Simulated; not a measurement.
## Si started in the widest void in α-quartz SiO2, 73 atoms, charge +1

All numbers come from an electronic-structure code (PAW, plane waves, no spin–orbit coupling) at the single k point (¼, ¼, ¼) without its symmetry partners. The atoms were relaxed with PBEsol in a fixed cell; other functionals are single points on those atoms unless said otherwise. The valence top and gap of the host come from its small cell on a dense mesh, with the band extrema sought between the mesh points, lined up by the mean potential, PBEsol gap 5.72 eV, HSE06 gap 7.67 eV. The charge correction uses an assumed dielectric constant of 4.5.

Relaxed structure:

```
CELL_PARAMETERS angstrom
9.90164 0.00000 0.00000
-4.95082 8.57507 0.00000
0.00000 0.00000 10.88588
ATOMIC_POSITIONS crystal
Si 0.24108 0.01248 0.16618
Si 0.23450 0.98743 0.66641
Si 0.24348 0.50811 0.16655
Si 0.21871 0.48840 0.66956
Si 0.72982 0.00829 0.16126
Si 0.74341 0.99585 0.66795
Si 0.73568 0.50727 0.16982
Si 0.74665 0.49253 0.66926
Si 0.00363 0.23497 0.32716
Si 0.98967 0.23423 0.84105
Si 0.00958 0.74416 0.32590
Si 0.99575 0.73080 0.83966
Si 0.50119 0.24160 0.33781
Si 0.49809 0.24013 0.82897
Si 0.51565 0.73954 0.32429
Si 0.48389 0.72391 0.84230
Si 0.26357 0.27113 0.99709
Si 0.25288 0.24556 0.49768
Si 0.26980 0.77835 0.00558
Si 0.25649 0.75221 0.49860
Si 0.75834 0.27131 0.00073
Si 0.76496 0.25296 0.50028
Si 0.75604 0.76451 0.00026
Si 0.78069 0.76976 0.49729
Si 0.50039 0.68293 0.58330
O 0.21215 0.14619 0.10826
O 0.19278 0.10317 0.59374
O 0.22649 0.65216 0.11494
O 0.17942 0.61015 0.59645
O 0.69441 0.13928 0.10768
O 0.69590 0.10941 0.59939
O 0.70576 0.64157 0.11266
O 0.73949 0.63067 0.59601
O 0.36643 0.08047 0.27764
O 0.36624 0.07601 0.77071
O 0.38213 0.57614 0.27037
O 0.33419 0.56522 0.79202
O 0.87150 0.07975 0.25904
O 0.84888 0.06766 0.78814
O 0.87292 0.57964 0.27268
O 0.86575 0.56391 0.78433
O 0.42591 0.29693 0.44601
O 0.42334 0.30018 0.93307
O 0.43146 0.76989 0.45334
O 0.43058 0.81342 0.93546
O 0.92473 0.27916 0.43902
O 0.92263 0.29532 0.94985
O 0.94611 0.80625 0.43673
O 0.91607 0.79624 0.93547
O 0.13374 0.19840 0.38269
O 0.12603 0.20611 0.89446
O 0.15036 0.71834 0.37877
O 0.12753 0.70770 0.90833
O 0.63307 0.20939 0.39602
O 0.63269 0.21380 0.88947
O 0.66537 0.73035 0.37435
O 0.61694 0.69380 0.89680
O 0.08310 0.37956 0.23081
O 0.05333 0.35961 0.73008
O 0.07675 0.87190 0.21678
O 0.07490 0.85356 0.72764
O 0.57578 0.37615 0.23347
O 0.57358 0.37072 0.72074
O 0.56876 0.88195 0.23073
O 0.56847 0.83818 0.71323
O 0.29383 0.43552 0.05416
O 0.26075 0.39083 0.57146
O 0.30532 0.94478 0.05918
O 0.30386 0.91310 0.56745
O 0.78746 0.43393 0.05876
O 0.80656 0.41047 0.57283
O 0.77373 0.92585 0.05193
O 0.82094 0.93150 0.56998
```

Chemical potentials μ are those of reference phases of the elements at zero temperature by the same functional (the usual solids, diamond for C, grey Sn, and the molecules H2, N2, O2, F2, Cl2, Br2 and S8).

```csv
functional,E(defect) − E(host) − Σ nμ + q·E_VBM (eV),monopole (eV),alignment (eV),formation energy at E_F = VBM (eV),moment (μB),"wall time, shared host"
PBEsol,1.86,0.47,0.12,2.45,1.0,23 s on NVIDIA H100 (relaxation)
HSE06,1.41,0.47,0.13,2.01,1.0,66 s on NVIDIA H100
```

HSE06 one-electron levels near the gap (the ten most localised at most), from the host's valence top, not corrected for the charge's images:

```tsv
level (eV)	spin	filling	atoms sharing it	element of the atom with most weight
-0.15	up	1.00	20.5	O
-0.15	down	1.00	23.9	spread
-0.13	down	1.00	28.0	spread
0.09	down	1.00	26.1	spread
0.09	up	1.00	26.7	spread
1.31	up	1.00	5.2	Si
1.84	down	1.00	4.1	Si
3.91	up	1.00	4.3	Si
6.19	down	0.00	4.6	Si
7.67	up	0.00	4.9	Si
```

All elements are taken at their own reference at once; growth conditions shift these energies, within the limits that competing phases set.

One k point and a cell of this size can leave errors of several tenths of an eV in such numbers.
